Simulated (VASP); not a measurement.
CrF2: relaxation of cell and atoms with revPBE

The system is CrF2.

```
Cr F
1.0
     3.03648    0.00000    0.00000
    -1.51824    2.62967    0.00000
     0.00000    0.00000    4.89848
Cr F
1 2
Cartesian
  0.0000 0.0000 0.0000
  0.0000 1.7531 1.2344
  1.5182 0.8766 3.6641
```

Measurements of this composition are mostly on another form, of space group No. 14.

```yaml
Program: VASP 6.6.1
Task: relaxation of cell and atoms
Functional: revPBE
Potentials_or_basis: VASP PAW PBE potentials, release 64 (Cr_pv, F)
Cutoff: 600 eV
k_mesh: 7 × 7 × 5
Occupations: fermi-dirac, width 0.05 eV
Spin: collinear spin, ferromagnetic start
Starting_moments: "[3.0, 0.0, 0.0] μB"
Target_pressure: 5 GPa
Further_INCAR_settings: ALGO = Normal; EDIFF = 1e-06; AMIX = 0.2; BMIX = 0.0001; IBRION = 2; EDIFFG = -0.02; NSW = 40; ISIF = 3
Target_pressure: 5 GPa
```

The relaxed volume is 12.80 Å³/atom. The relaxed cell is a = 3.353 Å, b = 3.353 Å, c = 3.945 Å, α = 90.00°, β = 90.00°, γ = 120.00°. The space group after relaxing (to 0.05 Å) is P-3m1 (No. 164) and the energy change on relaxing (the enthalpy is what falls) is -162.9 meV/atom. The ionic steps are 23 and the pressure after relaxing is 5.1 GPa. The largest force after relaxing is 0.017 eV/Å, the band gap on the k mesh is none (metal or under the smearing width) and the net moment is 4.00 μB per cell. The site moments are Cr +3.72; F +0.01 μB and the valence electrons inside the program's atomic spheres are Cr 10.40; F 6.11.

Forces on the atoms (eV/Å):
```
Cr   0.000  0.000  0.000
F    0.000  0.000  0.017
F    0.000  0.000 -0.017
```

Stress tensor (GPa, compression positive):
```
5.14 0.00 0.00
0.00 5.14 0.00
0.00 0.00 5.06
```

Step by step:
| step | energy change (eV) | largest force (eV/Å) | pressure (GPa) | volume (Å³) |
| --- | --- | --- | --- | --- |
| 1 | 0.0000 | 0.8927 | 4.46 | 39.11 |
| 2 | -0.1797 | 0.4778 | 7.29 | 38.82 |
| 3 | -0.3784 | 0.3229 | 12.35 | 37.73 |
| 4 | -0.3712 | 0.6219 | 13.69 | 37.20 |
| 5 | -0.5021 | 0.2273 | 4.10 | 39.35 |
| 6 | -0.4927 | 0.2898 | 5.65 | 38.94 |
| 7 | -0.4976 | 0.2238 | 5.59 | 38.94 |
| 8 | -0.5033 | 0.0646 | 5.11 | 38.92 |
| 9 | -0.5034 | 0.0317 | 4.97 | 38.92 |
| 10 | -0.5033 | 0.0233 | 4.78 | 38.91 |
| 11 | -0.5026 | 0.0030 | 4.35 | 38.87 |
| 12 | -0.5015 | 0.0006 | 4.39 | 38.83 |
| 13 | -0.4978 | 0.0065 | 4.53 | 38.70 |
| 14 | -0.4902 | 0.0199 | 4.78 | 38.45 |
| 15 | -0.4870 | 0.0255 | 4.96 | 38.35 |
| 16 | -0.4884 | 0.0232 | 4.93 | 38.39 |
| 17 | -0.4893 | 0.0216 | 4.90 | 38.42 |
| 18 | -0.4897 | 0.0210 | 4.83 | 38.43 |
| 19 | -0.4893 | 0.0218 | 4.97 | 38.42 |
| 20 | -0.4886 | 0.0248 | 5.06 | 38.39 |
| 21 | -0.4884 | 0.0249 | 5.11 | 38.39 |
| 22 | -0.4881 | 0.0256 | 5.16 | 38.38 |
| 23 | -0.4888 | 0.0168 | 5.11 | 38.40 |

Final structure:
```
Cr F
1.0
     3.35268    0.00000    0.00000
    -1.67634    2.90350    0.00000
     0.00000    0.00000    3.94472
Cr F
1 2
Direct
  0.00000 0.00000 0.00000
  0.33333 0.66667 0.22169
  0.66667 0.33333 0.77831
```

Levels at points of the mesh, in eV from the Fermi level:
Spin up:
```tsv
k point	band 13	band 14	band 15	band 16	band 17	band 18
(0.00, 0.00, 0.00)	-1.79	-1.50	0.40	0.40	1.05	5.52
```
Spin down:
```
           k point  band 8  band 9  band 10  band 11  band 12  band 13  band 14  band 15
(0.00, 0.00, 0.00)   -7.52   -6.03    -6.03    -5.25     1.36     2.10     2.10     3.02
```

Wall time 3.9 min on 1 thread of Intel(R) Xeon(R) 6975P-C (Granite Rapids), on a shared host, peak memory 0.21 GiB.

Caveat: the cell is relaxed towards a set pressure, so the enthalpy falls and the energy may rise; the PAW data sets were made with another functional, which shifts forces and pressure a little; a cell with one magnetic atom can't hold antiferromagnetic order, which such compounds often take; semilocal functionals often make such compounds metallic where correlation or magnetic order opens a gap, which also shifts bond lengths. With open d or f shells a metallic result of revPBE can be an artefact of self-interaction; +U or a hybrid may open a gap.
